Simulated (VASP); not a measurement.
# H (Pm-3m) in VASP: further runs, part 2 of 3

VASP 6.6.1.

### 3 Single point, PBE (volume scaled by 1.02)

Contents of INCAR:

```
SYSTEM = H
ALGO = Normal ; EDIFF = 1E-7
ENCUT = 520 ; GGA = PE
ISIF = 2 ; ISMEAR = -1
LASPH = .TRUE. ; LCHARG = .FALSE.
LREAL = .FALSE. ; LWAVE = .FALSE.
NBANDS = 6 ; NELM = 80
PREC = Accurate ; SIGMA = 0.08
```

Contents of KPOINTS:

```
k-points
0
G
  16 16 16
  0 0 0
```

Contents of POSCAR:

```
H
1.0
    1.4665152179      0.0000000000      0.0000000000
    0.0000000000      1.4665152179      0.0000000000
    0.0000000000      0.0000000000      1.4665152179
H
1
Direct
    0.0000000000      0.0000000000      0.0000000000
```

Potentials or basis: VASP PAW PBE potentials, release 64 (H).

Command:

```console
> cat potpaw_PBE.64/H/POTCAR > POTCAR
> mpirun -np 1 vasp_std > vasp.out
```

OUTCAR:

```text
SYSTEM = H
   EDIFF = 1E-7
   ENCUT = 520
   GGA = PE
   ISIF = 2
   ISMEAR = -1
   LASPH = .TRUE.
   LREAL = .FALSE.
   NELM = 80
   PREC = Accurate

 ion  position               nearest neighbor table
   1  0.000  0.000  0.000-

  LATTYP: Found a simple cubic cell.
 ALAT       =     1.4665152179

  Lattice vectors:

 A1 = (   1.4665152179,   0.0000000000,   0.0000000000)
 A2 = (   0.0000000000,   1.4665152179,   0.0000000000)
 A3 = (   0.0000000000,   0.0000000000,   1.4665152179)

Analysis of symmetry for initial positions (statically):
=====================================================================
 Subroutine PRICEL returns:
 Original cell was already a primitive cell.

 Routine SETGRP: Setting up the symmetry group for a
 simple cubic supercell.

 Subroutine GETGRP returns: Found 48 space group operations
 (whereof 48 operations were pure point group operations)
 out of a pool of 48 trial point group operations.

The static configuration has the point symmetry O_h .

Analysis of symmetry for dynamics (positions and initial velocities):
=====================================================================
 Subroutine PRICEL returns:
 Original cell was already a primitive cell.

 Routine SETGRP: Setting up the symmetry group for a
 simple cubic supercell.

 Subroutine GETGRP returns: Found 48 space group operations
 (whereof 48 operations were pure point group operations)
 out of a pool of 48 trial point group operations.

The dynamic configuration has the point symmetry O_h .

 Subroutine INISYM returns: Found 48 space group operations
 (whereof 48 operations are pure point group operations),
 and found     1 'primitive' translations

----------------------------------------------------------------------------------------

                                     Primitive cell

  volume of cell :       3.1540

  direct lattice vectors                    reciprocal lattice vectors
     1.466515218  0.000000000  0.000000000     0.681888594  0.000000000  0.000000000
     0.000000000  1.466515218  0.000000000     0.000000000  0.681888594  0.000000000
     0.000000000  0.000000000  1.466515218     0.000000000  0.000000000  0.681888594

  length of vectors
     1.466515218  1.466515218  1.466515218     0.681888594  0.681888594  0.681888594

  position of ions in fractional coordinates (direct lattice)
     0.000000000  0.000000000  0.000000000

  ion indices of the primitive-cell ions
   primitive index   ion index
                 1           1

----------------------------------------------------------------------------------------

 KPOINTS: k-points

Automatic generation of k-mesh.
 Grid dimensions read from file:
 generate k-points for:   16   16   16

 Generating k-lattice:

  Cartesian coordinates                     Fractional coordinates (reciprocal lattice)
     0.042618037  0.000000000  0.000000000     0.062500000  0.000000000  0.000000000
     0.000000000  0.042618037  0.000000000     0.000000000  0.062500000  0.000000000
     0.000000000  0.000000000  0.042618037     0.000000000  0.000000000  0.062500000

  Length of vectors
     0.042618037  0.042618037  0.042618037

  Shift w.r.t. Gamma in fractional coordinates (k-lattice)
     0.000000000  0.000000000  0.000000000

 Subroutine IBZKPT returns following result:
 ===========================================

 Found    165 irreducible k-points:

 Following reciprocal coordinates:
            Coordinates               Weight
  0.000000  0.000000  0.000000      1.000000
  0.062500  0.000000  0.000000      6.000000
  0.125000  0.000000  0.000000      6.000000
  0.187500  0.000000  0.000000      6.000000
  0.250000  0.000000  0.000000      6.000000
  0.312500  0.000000  0.000000      6.000000
[... 16 lines left out ...]
  0.437500  0.125000  0.000000     24.000000
  0.500000  0.125000  0.000000     12.000000
 [... further k-points ...]
   k-points           NKPTS =    165   k-points in BZ     NKDIM =    165   number of bands    NBANDS=      6
   number of dos      NEDOS =    301   number of ions     NIONS =      1
   total plane-waves  NPLWV =   1728
   dimension x,y,z NGX =    12 NGY =   12 NGZ =   12
   dimension x,y,z NGXF=    24 NGYF=   24 NGZF=   24
   ions per type =               1
   NGX,Y,Z   is equivalent  to a cutoff of  13.60, 13.60, 13.60 a.u.
   NGXF,Y,Z  is equivalent  to a cutoff of  27.21, 27.21, 27.21 a.u.
 SYSTEM =  H
   PREC   = accura    normal or accurate (medium, high low for compatibility)
   ISTART =      0    job   : 0-new  1-cont  2-samecut
   ICHARG =      2    charge: 1-file 2-atom 10-const
   ISPIN  =      1    spin polarized calculation?
   LNONCOLLINEAR =      F non collinear calculations
   LSORBIT =      F    spin-orbit coupling
   LASPH  =      T    aspherical Exc in radial PAW
   ENCUT  =  520.0 eV  38.22 Ry    6.18 a.u.   2.73  2.73  2.73*2*pi/ulx,y,z
   NELM   =     80;   NELMIN=  2; NELMDL= -5     # of ELM steps
   EDIFF  = 0.1E-06   stopping-criterion for ELM
   LREAL  =      F    real-space projection
   EDIFFG = 0.1E-05   stopping-criterion for IOM
   NSW    =      0    number of steps for IOM
   IBRION =     -1    ionic relax: 0-MD 1-quasi-New 2-CG
   NFREE  =      0    steps in history (QN), initial steepest desc. (CG)
   ISIF   =      2    stress and relaxation
   ISYM   =      2    0-nonsym 1-usesym 2-fastsym
   POTIM  = 0.5000    time-step for ionic-motion
   TEBEG  =    0.0;   TEEND  =   0.0 temperature during run
   PSTRESS=    0.0 pullay stress
   NELECT =       1.0000    total number of electrons
   NUPDOWN=      -1.0000    fix difference up-down
   EMIN   =  10.00;   EMAX   =-10.00  energy-range for DOS
   EFERMI =   0.00;   METHOD = LEGACY
   ISMEAR =    -1;   SIGMA  =   0.08  broadening in eV -4-tet -1-fermi 0-gaus
   EFERMI_NEDOS =   21; number of points for ismear=-14 and -15
   IALGO  =     38    algorithm
   IMIX   =      4    mixing-type and parameters
     AMIX     =   0.40;   BMIX     =  1.00
     AMIX_MAG =   1.60;   BMIX_MAG =  1.00
  volume/ion in A,a.u.               =       3.15        21.28
  Fermi-wavevector in a.u.,A,eV,Ry     =   1.116319  2.109537 16.955142  1.246168
  Thomas-Fermi vector in A             =   2.252932
   LORBIT       =      0    0 simple, 1 ext, 2 COOP (PROOUT), +10 PAW based schemes
   GGA     = PE    functional components
   LHFCALC =     F    Hartree Fock is set to
   AEXX    =    0.0000 exact exchange contribution
   IVDW    =     0    specifies the selected vdW correction
   LEPSILON=     F    determine dielectric tensor
   LRPA    =     F    only Hartree local field effects (RPA)
 non-spin polarized calculation
  energy-cutoff  :      520.00
  volume of cell :        3.15
 maximum number of plane-waves:        94
 NGX is ok and might be reduce to    12
   NGX =  5   NGY =  5   NGZ =  5

 number of electron       1.0000000 magnetization

 Free energy of the ion-electron system (eV)
  ---------------------------------------------------
  ext. energy  EPLUGINS =         0.00000000
  ---------------------------------------------------
  free energy    TOTEN  =        -2.29355620 eV

  energy without entropy =       -2.29112215  energy(sigma->0) =       -2.29233918

 E-fermi :   1.9206     XC(G=0): -10.8060

 val. band max:        1.7788150930   @ k =   0.4375   0.1875   0.1250
 cond. band min:       1.9900216621   @ k =   0.5000   0.1250   0.1250
 fundamental gap:      0.2112065691
 Fermi energy:         1.9206126936

 k-point     1 :       0.0000    0.0000    0.0000
  band No.  band energies     occupation
      1     -13.3634      2.00000
      2      47.3098      0.00000
      3      58.7550      0.00000
      4      58.7550      0.00000
      5      58.7550      0.00000
      6      60.7320      0.00000

 k-point     2 :       0.0625    0.0000    0.0000
  band No.  band energies     occupation
      1     -13.1005      2.00000
      2      45.2219      0.00000
      3      54.5939      0.00000
      4      59.0257      0.00000
      5      59.0257      0.00000
      6      61.0040      0.00000
[... 181 lines left out ...]
 k-point    23 :       0.4375    0.1250    0.0000
  band No.  band energies     occupation
      1      -0.5024      2.00000
      2      11.9624      0.00000
      3      52.4287      0.00000
      4      64.2570      0.00000
      5      70.1029      0.00000
      6      72.6539      0.00000

 k-point    24 :       0.5000    0.1250    0.0000
  band No.  band energies     occupation
      1       0.9838      1.99998
      2       9.9469      0.00000
      3      53.9046      0.00000
      4      62.5132      0.00000
      5      71.2908      0.00000
      6      74.8416      0.00000

 [... further k-points ...]

------------------------ aborting loop because EDIFF is reached ----------------------------------------

  FORCE on cell =-STRESS in cart. coord.  units (eV):
  Direction    XX          YY          ZZ          XY          YZ          ZX
  --------------------------------------------------------------------------------------
  -------------------------------------------------------------------------------------
  Total       -0.0473138     -0.0473138     -0.0473138     -0.0000000     -0.0000000      0.0000000
  in kB      -24.0346744    -24.0346744    -24.0346744     -0.0000000     -0.0000000      0.0000000
  external PRESSURE =     -24.0346744 kB  Pullay stress =       0.0000000 kB

 VOLUME and BASIS-vectors are now :
 -----------------------------------------------------------------------------
  energy-cutoff  :      520.00
  volume of cell :        3.15
      direct lattice vectors                 reciprocal lattice vectors
     1.466515218  0.000000000  0.000000000     0.681888594  0.000000000  0.000000000
     0.000000000  1.466515218  0.000000000     0.000000000  0.681888594  0.000000000
     0.000000000  0.000000000  1.466515218     0.000000000  0.000000000  0.681888594

 POSITION                                       TOTAL-FORCE (eV/Angst)
 -----------------------------------------------------------------------------------
      0.00000      0.00000      0.00000         0.000000      0.000000      0.000000
 -----------------------------------------------------------------------------------
    total drift:                               -0.000000      0.000000     -0.000000

  FREE ENERGIE OF THE ION-ELECTRON SYSTEM (eV)
  ---------------------------------------------------
  free  energy   TOTEN  =        -2.2935561987 eV

  energy  without entropy=       -2.2911221546  energy(sigma->0) =       -2.29233918
```

OSZICAR:

```text
N       E                     dE             d eps       ncg     rms          rms(c)
DAV:   1    -0.228357323384E+01   -0.22836E+01   -0.19565E+02  2448   0.657E+01
DAV:   2    -0.229281114810E+01   -0.92379E-02   -0.92337E-02  2568   0.209E+00
DAV:   3    -0.229281179783E+01   -0.64973E-06   -0.64962E-06  2268   0.163E-02
DAV:   4    -0.229281179760E+01    0.23010E-09   -0.74598E-11  2508   0.463E-05
DAV:   5    -0.229281179772E+01   -0.12472E-09   -0.24598E-15  2148   0.474E-08    0.420E-01
DAV:   6    -0.229324099634E+01   -0.42920E-03   -0.50667E-05  2322   0.411E-02    0.257E-01
DAV:   7    -0.229355568284E+01   -0.31469E-03   -0.20433E-04  2256   0.754E-02    0.133E-02
DAV:   8    -0.229355628990E+01   -0.60706E-06   -0.74808E-07  2418   0.562E-03    0.495E-03
DAV:   9    -0.229355619871E+01    0.91191E-07   -0.24921E-08  1992   0.119E-03
   1 F= -.22935562E+01 E0= -.22923392E+01  d E =-.243404E-02
```

It took 1 s on 1 thread of Intel Xeon 6975P-C (Granite Rapids), shared host; peak memory 0.1 GiB.

What came out:

```yaml
Free_energy: -2.2936 eV
Pressure: -2.4 GPa
Band_gap_on_the_k_mesh: none (metal or under the smearing width)
```

Levels at points of the mesh, in eV from the Fermi level:
| k point | band 1 | band 2 |
| --- | --- | --- |
| (0.00, 0.00, 0.00) | -15.28 | 45.39 |
| (0.50, 0.00, 0.00) | -1.95 | 6.94 |
| (0.50, 0.50, 0.00) | 9.77 | 22.84 |
| (0.50, 0.50, 0.50) | 19.72 | 38.25 |

(Part 2 of 3 ends here.)
